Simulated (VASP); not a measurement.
A VASP 6.6.1 single-point calculation on CsI

INCAR

```
LREAL = .FALSE.
ISMEAR = -1
NSW = 0
NELM = 56
NELMDL = -8
ISIF = 2
LASPH = .TRUE.
NBANDS = 15
IBRION = -1
LWAVE = .FALSE.
PREC = Accurate
LCHARG = .FALSE.
SIGMA = 0.02
ENCUT = 520
GGA = PE
EDIFF = 1E-7
```

KPOINTS

```
KPOINTS created by Atomic Simulation Environment
0
Gamma
6 6 6
0 0 0
```

POSCAR

```
Cs I
 1.0000000000000000
     0.0000000000000000    3.9126768555000000    3.9126768555000000
     3.9126768555000000    0.0000000000000000    3.9126768555000000
     3.9126768555000000    3.9126768555000000    0.0000000000000000
 Cs  I
   1   1
Cartesian
  0.0000000000000000  0.0000000000000000  0.0000000000000000
  3.9126768555000000  3.9126768555000000  3.9126768555000000
```

The recommended PBE PAW datasets give the neutral cell 16 valence electrons.

Command

```
mpirun -np 1 vasp_std
```

OSZICAR

```
N       E                     dE             d eps       ncg     rms          rms(c)
DAV:   1     0.928913760315E+02    0.92891E+02   -0.58460E+03   480   0.852E+02
DAV:   2     0.266205096794E+01   -0.90229E+02   -0.83453E+02   747   0.138E+02
DAV:   3    -0.552547079378E+01   -0.81875E+01   -0.81603E+01   620   0.465E+01
DAV:   4    -0.564869383392E+01   -0.12322E+00   -0.12320E+00   587   0.705E+00
DAV:   5    -0.565017306169E+01   -0.14792E-02   -0.14792E-02   651   0.823E-01
DAV:   6    -0.565021137548E+01   -0.38314E-04   -0.38314E-04   625   0.117E-01
DAV:   7    -0.565021229510E+01   -0.91962E-06   -0.91964E-06   658   0.150E-02
DAV:   8    -0.565021233771E+01   -0.42616E-07   -0.42701E-07   514   0.267E-03    0.159E+00
DAV:   9    -0.550649748792E+01    0.14371E+00   -0.15700E-01   571   0.158E+00    0.118E+00
DAV:  10    -0.549293867707E+01    0.13559E-01   -0.12900E-01   613   0.145E+00    0.685E-01
DAV:  11    -0.550570916758E+01   -0.12770E-01   -0.14015E-02   480   0.613E-01    0.763E-02
DAV:  12    -0.550664801799E+01   -0.93885E-03   -0.13244E-03   606   0.178E-01    0.743E-02
DAV:  13    -0.550694895451E+01   -0.30094E-03   -0.34380E-04   480   0.980E-02    0.447E-02
DAV:  14    -0.550695299281E+01   -0.40383E-05   -0.51676E-05   564   0.330E-02    0.478E-03
DAV:  15    -0.550696113608E+01   -0.81433E-05   -0.12361E-05   480   0.212E-02    0.693E-03
DAV:  16    -0.550696122477E+01   -0.88691E-07   -0.39671E-07   620   0.316E-03
   1 F= -.55069612E+01 E0= -.55069612E+01  d E =-.118325E-10
```

From OUTCAR

```
k-points           NKPTS =     16   k-points in BZ     NKDIM =     16   number of bands    NBANDS=     15

   NELECT =      16.0000    total number of electrons

   dimension x,y,z NGX =    42 NGY =   42 NGZ =   42
   dimension x,y,z NGXF=    84 NGYF=   84 NGZF=   84

  energy-cutoff  :      520.00
  volume of cell :      119.80
      direct lattice vectors                 reciprocal lattice vectors
     0.000000000  3.912676855  3.912676855    -0.127789751  0.127789751  0.127789751
     3.912676855  0.000000000  3.912676855     0.127789751 -0.127789751  0.127789751
     3.912676855  3.912676855  0.000000000     0.127789751  0.127789751 -0.127789751

 k-points in reciprocal lattice and weights: KPOINTS created by Atomic Simulation Env
   0.00000000  0.00000000  0.00000000       0.005
   0.16666667  0.00000000  0.00000000       0.037
   0.33333333  0.00000000  0.00000000       0.037
   0.50000000  0.00000000  0.00000000       0.019
   0.16666667  0.16666667  0.00000000       0.028
   0.33333333  0.16666667  0.00000000       0.111
   0.50000000  0.16666667  0.00000000       0.111
  -0.33333333  0.16666667  0.00000000       0.111
   ...

 E-fermi :  -0.3499

 k-point     1 :       0.0000    0.0000    0.0000
  band No.  band energies     occupation
      1     -20.7515      2.00000
      2     -10.9615      2.00000
      3      -7.5475      2.00000
      4      -7.5475      2.00000
      5      -7.5475      2.00000
      6      -0.7786      2.00000
      7      -0.7786      2.00000
      8      -0.7786      2.00000
      9       3.1048      0.00000
     10       4.8877      0.00000
     11       4.8877      0.00000
     12       4.8877      0.00000
     13       5.4330      0.00000
     14       5.4330      0.00000
     15       8.0399      0.00000

 k-point     2 :       0.1667    0.0000    0.0000
  band No.  band energies     occupation
      1     -20.7497      2.00000
      2     -10.9710      2.00000
      3      -7.5484      2.00000
      4      -7.5484      2.00000
      5      -7.5374      2.00000
      6      -1.0092      2.00000
      7      -0.8656      2.00000
      8      -0.8656      2.00000
      9       3.6250      0.00000
     10       4.8611      0.00000
     11       5.1418      0.00000
     12       5.1418      0.00000
     13       5.7967      0.00000
     14       5.7967      0.00000
     15       8.7469      0.00000

 k-point     3 :       0.3333    0.0000    0.0000
  band No.  band energies     occupation
      1     -20.7462      2.00000
      2     -10.9897      2.00000
      3      -7.5501      2.00000
      4      -7.5501      2.00000
      5      -7.5174      2.00000
      6      -1.3820      2.00000
      7      -1.0265      2.00000
      8      -1.0265      2.00000
      9       4.6259      0.00000
     10       5.1473      0.00000
     11       5.8493      0.00000
     12       5.8493      0.00000
     13       6.7227      0.00000
     14       6.7227      0.00000
     15       8.4093      0.00000

 ...

  Total        0.0887320      0.0887320      0.0887320      0.0000000      0.0000000      0.0000000
  in kB        1.1866946      1.1866946      1.1866946      0.0000000      0.0000000      0.0000000
  external PRESSURE =       1.1866946 kB  Pullay stress =       0.0000000 kB

 POSITION                                       TOTAL-FORCE (eV/Angst)
 -----------------------------------------------------------------------------------
      0.00000      0.00000      0.00000        -0.000000     -0.000000     -0.000000
      3.91268      3.91268      3.91268         0.000000      0.000000      0.000000
 -----------------------------------------------------------------------------------
    total drift:                               -0.000000     -0.000000     -0.000000

  FREE ENERGIE OF THE ION-ELECTRON SYSTEM (eV)
  ---------------------------------------------------
  free  energy   TOTEN  =        -5.5069612248 eV

  energy  without entropy=       -5.5069612248  energy(sigma->0) =       -5.50696122
```

It converged. Results: gap between bands v and c on the k mesh 3.88 eV; least direct gap on the k mesh 3.88 eV; pressure 0.1 GPa. Band v is the last that the valence electrons fill when counted band by band, and c is the next.

On sound settings PBE gives a gap of 3.88 eV on its mesh and a pressure of 0.1 GPa for the intended cell.

The run took about 32 s on one core of a shared host (Intel Xeon Platinum 8488C) and held 0.26 GiB at most.
